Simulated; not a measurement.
# TePt (P-6m2): a series of runs

The runs below take TePt through relaxation of cell and atoms, with r2SCAN.

All numbers are computed with an electronic-structure code; they aren't measurements. Logs are shortened: lines on timing, memory, paths and dates and some standing lists are left out, and cuts for length are marked.

## 1. Starting point

It takes space group P-6m2 (No. 187, hexagonal). Conventional cell: a = 3.955 Å, b = 3.955 Å, c = 3.860 Å, α = 90.00°, β = 90.00°, γ = 120.00°. Around Pt (site symmetry -6m2) lie 6 Te at 2.99 Å. Te (site symmetry -6m2) is surrounded by 6 Pt at 2.99 Å.

Measurements of this composition are mostly on another form, of space group No. 166.

## 2. Relaxation of cell and atoms, r2SCAN

File input.yaml:

```yaml
crystal:
  lattice:
    - [3.95487585, 0.0, 0.0]
    - [-1.97743793, 3.42502296, 0.0]
    - [0.0, 0.0, 3.85976289]
  atoms:
    - { symbol: Pt, position: [0.0, 0.0, 0.0] }
    - { symbol: Te, position: [0.6666666667, 0.3333333333, 0.5] }
hamiltonian:
  xc: r2scan
  pseudopotentials: { kind: paw }
kpoints:
  mp_grid: { grid: [8, 8, 7] }
scf:
  occupations: { method: fermi_dirac, width: 0.05 }
output:
  forces: true
  stress: true
  eigenvalues: true
  write_density: true
  write_potential: true
  elf: true
  volumetric_format: npy
relax:
  f_tol: 0.01
  max_steps: 40
  cell: { stress_tol: 0.05 }
```

Potentials or basis: built-in PAW.

Command:

```
> dft run input.yaml --threads 2 --pin off --max-ram 5632MiB --backend cpu --events-out ev --progress --plain --runs-dir out
```

Output:

```text
Warning: RAYON_NUM_THREADS=2 ignored (pool sized by the plan → 2); use --threads N
Engine: dft, aarch64-unknown-linux-gnu
Pseudopotentials: kind: paw
Pseudopotential: Pt, paw, valence charge 18, recommended cutoff 500 eV (meta_gga), Pt.paw
Pseudopotential: Te, paw, valence charge 16, recommended cutoff 500 eV (meta_gga), Te.paw
Functional definition: r2SCAN
  parameter k0 = 0.174
  parameter k1 = 0.065
  parameter a1 = 4.9479
  exchange = r2scan_x(k0 = k0, k1 = k1, a1 = a1)
  correlation = r2scan_c
Crystal: 2 atoms, lattice volume = 52.283 Å³
Basis set: ecut = 500 eV, 1305 PW (Γ), exchange–correlation on 120×120×120 points (64 copies of the dense FFT grid, shifted against one another)
Bands: 21, of which v1, the nominal top of the filled ones, is band 17 counted from 1 (16 counted from 0)
Symmetry: 12 space group operations
Space group: P-6m2 (ITA 187), of the structure as read, at distance tolerance 3.7e-5 Å
k-points: 40 of 448 (time reversal used)
Non-local potential: Pt, projectors of the file, l = 0: 3, l = 1: 2, l = 2: 2, l = 3: 1
Non-local potential: Te, projectors of the file, l = 0: 2, l = 1: 2, l = 2: 2, l = 3: 2
PAW form: soft (Blöchl's): semilocal exchange-correlation on the pseudo side does not see the compensation charge
PAW frozen core: Pt, regenerated for the run's functional (the file was generated under x = pbe(κ = 0.804, μ = 0.2195149727645171), c = pbe(β = 0.06672455060314922))
PAW frozen core: Te, regenerated for the run's functional (the file was generated under x = pbe(κ = 0.804, μ = 0.2195149727645171), c = pbe(β = 0.06672455060314922))
PAW one-centre angular grid: Pt, 590 points (default); XC on 160 Gauss nodes
PAW one-centre angular grid: Te, 590 points (default); XC on 160 Gauss nodes
Initial density: superposition of atomic densities (neutral atoms: chi_scale 0, normalization atom), corrected by the library's trained network
Initial wavefunctions: pseudopotential atomic-orbital guess
Functional: x = r2scan, c = r2scan; τ floored in thin density (d = 2e-4 eV/Å³)
SCF iter   1: F=—  HF=-19530.948074 eV  |F-HF|=—  |Δ(HF+E_count)|=         —  Δρ=1.06e-2  dr2=7.99e-2  dr2_τ=9.85e-3  ethr=1.77e-3  ⟨swp⟩=6.0  Hψ=4092  notcnv=0
preconditioner: auto → Kerker (q_TF=auto, 2.539 Å⁻¹)  [metal: Δε(μ)=0.043 eV  Ē_g=8.185 eV  σ=0.050 eV  W_gap=0.21  n_scr=20 (ndim 8)  ℏωp=20.5 eV  f_vac=0.003  D(μ)=1.86/eV (n_scr^D=20)]
SCF iter   2: F=—  HF=-19530.944536 eV  |F-HF|=—  |Δ(HF+E_count)|=   3.54e-3  Δρ=3.49e-3  dr2=2.72e-3  dr2_τ=3.09e-3  ethr=2.35e-4  ⟨swp⟩=2.3  Hψ=1514  notcnv=0
SCF iter   3: F=—  HF=-19530.946127 eV  |F-HF|=—  |Δ(HF+E_count)|=   1.59e-3  Δρ=2.01e-3  dr2=1.11e-3  dr2_τ=4.10e-5  ethr=7.99e-6  ⟨swp⟩=1.9  Hψ=942  notcnv=0
SCF iter   4: F=—  HF=-19530.946673 eV  |F-HF|=—  |Δ(HF+E_count)|=   5.47e-4  Δρ=4.09e-4  dr2=1.25e-4  dr2_τ=1.91e-6  ethr=3.25e-6  ⟨swp⟩=2.0  Hψ=1135  notcnv=0
SCF iter   5: F=—  HF=-19530.946712 eV  |F-HF|=—  |Δ(HF+E_count)|=   3.88e-5  Δρ=1.11e-4  dr2=1.18e-5  dr2_τ=2.24e-7  ethr=3.67e-7  ⟨swp⟩=2.0  Hψ=1168  notcnv=0
SCF iter   6: F=—  HF=-19530.946707 eV  |F-HF|=—  |Δ(HF+E_count)|=   5.30e-6  Δρ=3.79e-5  dr2=8.74e-7  dr2_τ=4.05e-8  ethr=3.46e-8  ⟨swp⟩=2.1  Hψ=1210  notcnv=0
SCF iter   7: F=—  HF=-19530.946707 eV  |F-HF|=—  |Δ(HF+E_count)|=   3.18e-7  Δρ=1.69e-5  dr2=1.77e-7  dr2_τ=8.63e-9  ethr=2.94e-10  ⟨swp⟩=10.8  Hψ=6377  notcnv=0
SCF iter   8: F=-19530.946707 eV  HF=-19530.946707 eV  |F-HF|=1.22e-9  |Δ(HF+E_count)|=   6.25e-8  Δρ=3.48e-6  dr2=8.33e-9  dr2_τ=8.26e-10  ethr=2.94e-10  ⟨swp⟩=9.4  Hψ=5439  notcnv=0
SCF 1 converged in 8 iterations: F = -19530.946707 eV  dr2 = 8.33e-9
relax step   1: F+E_penalty+E_count = -19530.94670730 eV  Δ(F+E_penalty+E_count) = +0.000e0 eV  max|allowed force component| = 4.742e-17 eV/Å  Δτ_max = 0.0000 Å  P = -13.270 GPa  Ω = 52.283 Å³  (8 SCF iters, dr2 threshold 1.00e-7 eV, accepted)
[... 13 lines left out ...]
relax step   6: F+E_penalty+E_count = -19531.38267021 eV  Δ(F+E_penalty+E_count) = -2.339e-5 eV  max|allowed force component| = 4.163e-17 eV/Å  Δτ_max = 0.0000 Å  P = +0.002 GPa  Ω = 44.396 Å³  energy of the carried Pulay correction = +1.682e-3 eV  (5 SCF iters, dr2 threshold 1.70e-8 eV, accepted)
[... 11 lines left out ...]
relax step   7: F+E_penalty+E_count = -19531.38162872 eV  Δ(F+E_penalty+E_count) = +1.041e-3 eV  max|allowed force component| = 5.320e-17 eV/Å  Δτ_max = 0.0000 Å  P = -0.017 GPa  Ω = 44.396 Å³  stress off target by 3.53e-2 GPa  SCF on the basis re-selected at this cell (its energy is not comparable with the rows above)  (6 SCF iters)
basis re-selected at this cell: Δ(F+E_penalty+E_count) = +1.041e-3 eV, ΔP = -0.019 GPa vs the last step (what re-selecting the basis moved, of the pressure what is left beyond the Pulay correction that the steps carried, after the strain that the cell walked since its last selection, with what the two solves' SCF thresholds leave and, on support functions, any second-order correction that the steps lacked; it is no measure of the basis error at this ecutwfc). The dense FFT grid was sized anew with the basis: this SCF ran on 30×30×27 points, the steps before it on 30×30×30, so part of this shift can come from that change (see relax.cell in the input reference). This SCF's stress stands 3.53e-2 GPa from its target on what of the cell is left free (relax.cell.stress_tol is 5.00e-2 GPa) and its largest allowed force component is 5.32e-17 eV/Å (relax.f_tol is 1.00e-2 eV/Å): within both
SCF converged after 6 iterations
Free energy (F): -19531.381629 eV
Harris-Foulkes:  -19531.381629 eV  (|F-HF|=2.18e-11)
Internal energy: -19531.369540 eV  (E = F + TS)
E sigma→0 (E₀):  -19531.375585 eV
Entropy (-TS):   -0.012088 eV (-6.044 meV/atom)
Fermi energy:    15.277274 eV
--- Per-component energies (eV) ---
  E_band       = -470.798446
  E_kinetic    = 820.620308
  E_local      = -2977.779955  (includes V_loc(G=0)·N_el)
  E_nonlocal   = -106.822911
  E_hartree    = 1452.455923
  E_xc         = -365.244054
  E_vxc        = -449.641333  (∫ρ·V_xc dr)
  E_paw        = -14167.501969  (= ΣΔE_a)
  E_vpaw       = -690.783268  (= ΣTr[D̂ρ^β])
  E_aug_tail   = 0.000116  (compensation charges beyond the density's cutoff)
  E_vtau       = 28.696703  (kinetic-family band-sum trace: ∫τ·v_τ [+ j·A + Jᵃ·Aᵃ] dr)
  E_ewald      = -4187.150358
  E_core_change = 0.053361  (= ΣΔE_core)
  E_smearing   = -0.012088  (= −TS)
  E_closure    = -0.000000  (closes the sum)
  Σ components = -19531.381629   (vs F -19531.381629, Δ=0.00e0)
--- Forces (eV/Å), atoms counted from 1 ---
  atom   1  Pt    -0.00000000    -0.00000000     0.00000000
  atom   2  Te     0.00000000     0.00000000    -0.00000000
  max |Σ_I F_I| component: 7.86e-17 eV/Å
--- Stress (GPa, compression-positive) ---
       -0.007777       0.000000      -0.000000
        0.000000      -0.007777       0.000000
       -0.000000       0.000000      -0.035335
  P = ⅓ Tr σ = -0.0170 GPa (-0.170 kbar)
--- Band table (eV; the first three rows and the last of 40) ---
  k-point 0: bands = ["-85.0131", "-38.7480", "-38.6537", "-38.6537", "-23.6504", "-23.6260", "-23.6260", "-23.6191", "-23.6191", "0.7396", "10.6142", "10.6142", "10.9020", "12.4146", "12.4146", "14.1029", "16.2565", "16.2565", "16.8917", "21.6592", "21.7670"]
  k-point 1: bands = ["-85.0131", "-38.7516", "-38.6534", "-38.6534", "-23.6456", "-23.6270", "-23.6270", "-23.6193", "-23.6193", "0.9830", "10.5928", "10.7192", "10.7192", "12.1886", "12.1886", "12.9165", "16.4169", "16.4169", "18.0552", "21.9226", "21.9226"]
  k-point 2: bands = ["-85.0129", "-38.7598", "-38.6528", "-38.6528", "-23.6346", "-23.6294", "-23.6294", "-23.6197", "-23.6197", "1.6495", "8.9267", "10.9137", "10.9137", "11.8604", "11.8604", "12.7523", "16.4874", "16.4874", "19.2160", "22.6482", "22.6482"]
  k-point 39: bands = ["-85.0127", "-38.7653", "-38.6580", "-38.6563", "-23.6344", "-23.6316", "-23.6218", "-23.6156", "-23.6135", "3.2819", "8.8803", "9.0188", "10.5863", "12.2013", "12.9531", "13.6526", "14.2665", "15.0651", "16.1630", "18.2772", "23.2637"]
--- Relaxed structure (6 steps of the walk, 6 accepted, 1 SCFs on fresh bases) ---
  F+E_penalty+E_count = -19531.38162872 eV   max|allowed force component| = 5.320e-17 eV/Å   (the final SCF, on the basis selected at the relaxed cell)
  cell:  # Å, volume = 44.3964 Å³
    - [3.839717944604412, 2.802694958571365e-9, -3.7344712452431255e-34]
    - [-1.9198589747294112, 3.3252932819930434, -1.3669113407401394e-34]
    - [-3.6446589100735484e-34, -3.6446589100735484e-34, 3.477108033978661]
  atoms:
    - { symbol: Pt, position: [-3.700743415524894e-17, 2.399195914382508e-33, 0.0] }
    - { symbol: Te, position: [0.6666666666666667, 0.33333333333333326, 0.5] }
```

Wall time 42 s (2 threads of Arm Neoverse V2, shared host); peak memory 0.5 GiB.

What came out:

* Free energy: -19531.3816 eV
* Relaxed volume: 22.20 Å³/atom
* Relaxed cell: a = 3.840 Å, b = 3.840 Å, c = 3.477 Å, α = 90.00°, β = 90.00°, γ = 120.00°
* Space group after relaxing (to 0.05 Å): P-6m2 (No. 187)
* Energy gained by relaxing: 217.5 meV/atom
* Ionic steps: 7
* Pressure after relaxing: 0.0 GPa
* Band gap on the k mesh: none (metal or under the smearing width)

Step by step:
| step | energy change (eV) | largest force (eV/Å) | volume (Å³) |
| --- | --- | --- | --- |
| 1 | 0.0000 | 0.0000 | 52.28 |
| 2 | -0.3780 | 0.0000 | 46.50 |
| 3 | -0.4225 | 0.0000 | 43.09 |
| 4 | -0.4355 | 0.0000 | 44.42 |
| 5 | -0.4359 | 0.0000 | 44.39 |
| 6 | -0.4360 | 0.0000 | 44.40 |
| 7 | -0.4349 | 0.0000 | 44.40 |

Final structure:
```yaml
crystal:
  lattice:
    - [3.83972, 0.00000, 0.00000]
    - [-1.91986, 3.32529, 0.00000]
    - [0.00000, 0.00000, 3.47711]
  atoms:
    - { symbol: Pt, position: [0.00000, 0.00000, 0.00000] }
    - { symbol: Te, position: [0.66667, 0.33333, 0.50000] }
```

Levels at points of the mesh, in eV from the Fermi level:
```
            k point  band 13  band 14  band 15  band 16  band 17  band 18  band 19  band 20  band 21
 (0.00, 0.00, 0.00)    -4.38    -2.86    -2.86    -1.17     0.98     0.98     1.61     6.38     6.49
(0.00, -0.50, 0.00)    -4.08    -3.48    -2.97    -2.34    -1.82     2.21     3.15     6.54     8.75
```

Caveat: the volume moved by over 15 %; the plane-wave basis is chosen anew once the cell has moved, so the energies of steps on either side of that aren't comparable; the PAW data sets come from PBE, with cores solved anew for the run's functional, which leaves a small shift of forces and pressure. Spin-orbit coupling is left out, which matters for the levels of Pt, Te.

## 3. Relaxation of cell and atoms, r2SCAN, target pressure 2 GPa, at which the enthalpy is minimised

Edit input.yaml of step 2 so:

```diff
@@ -19,6 +19,2 @@
   eigenvalues: true
-  write_density: true
-  write_potential: true
-  elf: true
-  volumetric_format: npy
 relax:
@@ -26,2 +22,2 @@
   max_steps: 40
-  cell: { stress_tol: 0.05 }
+  cell: { stress_tol: 0.05, p_target: 2.0 }
```

Potentials or basis: built-in PAW.

Command:

```
> dft run input.yaml --threads 2 --pin off --max-ram 5632MiB --backend cpu --events-out ev --progress --plain --runs-dir out
```

Wall time 39 s (2 threads of Arm Neoverse V2, shared host); peak memory 0.49 GiB.

The run converged. Its results:

```
Free energy                                            : -19531.3768 eV
Relaxed volume                                         : 21.80 Å³/atom
Relaxed cell                                           : a = 3.802 Å, b = 3.802 Å, c = 3.483 Å, α = 90.00°, β = 90.00°, γ = 120.00°
Space group after relaxing (to 0.05 Å)                 : P-6m2 (No. 187)
Energy change on relaxing (the enthalpy is what falls) : -215.1 meV/atom
Ionic steps                                            : 7
Pressure after relaxing                                : 2.0 GPa
Band gap on the k mesh                                 : none (metal or under the smearing width)
```

Step by step:
```csv
step,energy change (eV),largest force (eV/Å),volume (Å³)
1,0.0000,0.0000,52.28
2,-0.3829,0.0000,46.32
3,-0.3960,0.0000,42.19
4,-0.4319,0.0000,43.71
5,-0.4312,0.0000,43.61
6,-0.4313,0.0000,43.61
7,-0.4301,0.0000,43.61
```

Final structure:
```
Pt Te
1.0
     3.80222    0.00000    0.00000
    -1.90111    3.29282    0.00000
     0.00000    0.00000    3.48308
Pt Te
1 1
Direct
  0.00000 0.00000 0.00000
  0.66667 0.33333 0.50000
```

Levels at points of the mesh, in eV from the Fermi level:
```
            k point  band 15  band 16  band 17  band 18  band 19  band 20
 (0.00, 0.00, 0.00)    -2.94    -1.33     1.04     1.04     1.73     6.34
(0.00, -0.50, 0.00)    -3.06    -2.34    -1.85     2.21     3.20     6.46
```

Caveat: the volume moved by over 15 %; the plane-wave basis is chosen anew once the cell has moved, so the energies of steps on either side of that aren't comparable; the PAW data sets come from PBE, with cores solved anew for the run's functional, which leaves a small shift of forces and pressure. The run has no spin-orbit coupling, so splittings on Pt, Te are missing.

## 4. Relaxation of cell and atoms, r2SCAN, target pressure 5 GPa, at which the enthalpy is minimised

Edit input.yaml of step 3 so:

```diff
@@ -22,2 +22,2 @@
   max_steps: 40
-  cell: { stress_tol: 0.05, p_target: 2.0 }
+  cell: { stress_tol: 0.05, p_target: 5.0 }
```

Command:

```
> dft run input.yaml --threads 2 --pin off --max-ram 5632MiB --backend cpu --events-out ev --progress --plain --runs-dir out
```

It took 35 s on 2 threads of Arm Neoverse V2, shared host; peak memory 0.48 GiB.

It converged, with:

| Property | Result |
| --- | --- |
| Free energy | -19531.3542 eV |
| Relaxed volume | 21.28 Å³/atom |
| Relaxed cell | a = 3.751 Å, b = 3.751 Å, c = 3.493 Å, α = 90.00°, β = 90.00°, γ = 120.00° |
| Space group after relaxing (to 0.05 Å) | P-6m2 (No. 187) |
| Energy change on relaxing (the enthalpy is what falls) | -203.7 meV/atom |
| Ionic steps | 7 |
| Pressure after relaxing | 5.0 GPa |
| Band gap on the k mesh | none (metal or under the smearing width) |

The path:
```csv
step,energy change (eV),largest force (eV/Å),volume (Å³)
1,0.0000,0.0000,52.28
2,-0.3876,0.0000,46.13
3,-0.3433,0.0000,41.13
4,-0.4140,0.0000,42.75
5,-0.4089,0.0000,42.57
6,-0.4087,0.0000,42.56
7,-0.4075,0.0000,42.56
```

Final structure:
```xyz
2
Lattice="3.7509 0.0000 0.0000 -1.8755 3.2484 0.0000 0.0000 0.0000 3.4929" Properties=species:S:1:pos:R:3 pbc="T T T"
Pt    0.0000    0.0000    0.0000
Te    1.8755    1.0828    1.7465
```

Levels at points of the mesh, in eV from the Fermi level:
| k point | band 14 | band 15 | band 16 | band 17 | band 18 | band 19 | band 20 | band 21 |
| --- | --- | --- | --- | --- | --- | --- | --- | --- |
| (0.00, 0.00, 0.00) | -3.05 | -3.05 | -1.56 | 1.14 | 1.14 | 1.90 | 6.30 | 6.71 |
| (0.00, -0.50, 0.00) | -3.48 | -3.17 | -2.34 | -1.87 | 2.21 | 3.28 | 6.34 | 8.58 |

Caveat: the volume moved by over 15 %; the plane-wave basis is chosen anew once the cell has moved, so the energies of steps on either side of that aren't comparable; the PAW data sets come from PBE, with cores solved anew for the run's functional, which leaves a small shift of forces and pressure. Spin-orbit coupling is left out, which matters for the levels of Pt, Te.

## 5. Relaxation of cell and atoms, r2SCAN, target pressure 10 GPa, at which the enthalpy is minimised

Edit input.yaml of step 4 so:

```diff
@@ -22,2 +22,2 @@
   max_steps: 40
-  cell: { stress_tol: 0.05, p_target: 5.0 }
+  cell: { stress_tol: 0.05, p_target: 10.0 }
```

Command:

```
> dft run input.yaml --threads 2 --pin off --max-ram 5632MiB --backend cpu --events-out ev --progress --plain --runs-dir out
```

It took 31 s on 2 threads of Arm Neoverse V2, shared host; peak memory 0.49 GiB.

It converged, with:

| Item | Value |
| --- | --- |
| Free energy | -19531.2863 eV |
| Relaxed volume | 20.54 Å³/atom |
| Relaxed cell | a = 3.677 Å, b = 3.677 Å, c = 3.508 Å, α = 90.00°, β = 90.00°, γ = 120.00° |
| Space group after relaxing (to 0.05 Å) | P-6m2 (No. 187) |
| Energy change on relaxing (the enthalpy is what falls) | -169.8 meV/atom |
| Ionic steps | 6 |
| Pressure after relaxing | 10.0 GPa |
| Band gap on the k mesh | none (metal or under the smearing width) |

The path:
```
step  energy change (eV)  largest force (eV/Å)  volume (Å³)
   1              0.0000                0.0000        52.28
   2             -0.3917                0.0000        45.94
   3             -0.2732                0.0000        40.17
   4             -0.3529                0.0000        41.29
   5             -0.3410                0.0000        41.09
   6             -0.3396                0.0000        41.09
```

Final structure:
```yaml
crystal:
  lattice:
    - [3.67745, 0.00000, 0.00000]
    - [-1.83873, 3.18477, 0.00000]
    - [0.00000, 0.00000, 3.50839]
  atoms:
    - { symbol: Pt, position: [0.00000, 0.00000, 0.00000] }
    - { symbol: Te, position: [0.66667, 0.33333, 0.50000] }
```

Levels at points of the mesh, in eV from the Fermi level:
| k point | band 13 | band 14 | band 15 | band 16 | band 17 | band 18 | band 19 | band 20 | band 21 |
| --- | --- | --- | --- | --- | --- | --- | --- | --- | --- |
| (0.00, 0.00, 0.00) | -4.84 | -3.18 | -3.18 | -1.86 | 1.32 | 1.32 | 2.16 | 6.29 | 6.93 |
| (0.00, -0.50, 0.00) | -4.51 | -3.44 | -3.32 | -2.30 | -1.87 | 2.24 | 3.42 | 6.18 | 8.47 |

Caveat: the volume moved by over 15 %; the plane-wave basis is chosen anew once the cell has moved, so the energies of steps on either side of that aren't comparable; the PAW data sets come from PBE, with cores solved anew for the run's functional, which leaves a small shift of forces and pressure. The run has no spin-orbit coupling, so splittings on Pt, Te are missing.

## 6. Overview

| cell | target pressure (GPa) | gap on the mesh (eV) | pressure (GPa) |
| --- | --- | --- | --- |
| relaxed | 0 | none | 0.0 |
| relaxed to 2 GPa | 2 | none | 2.0 |
| relaxed to 5 GPa | 5 | none | 5.0 |
| relaxed to 10 GPa | 10 | none | 10.0 |

Alike in all rows: task relaxation of cell and atoms; level r2SCAN; potentials or basis built-in PAW; no spin polarisation; k mesh 8 × 8 × 7; cutoff (eV) 500; smearing fermi-dirac 0.05 eV.

Caveats: the volume moved by over 15 %; the plane-wave basis is chosen anew once the cell has moved, so the energies of steps on either side of that aren't comparable; the PAW data sets come from PBE, with cores solved anew for the run's functional, which leaves a small shift of forces and pressure.

Absolute energies hang on the potentials; compare differences alone.
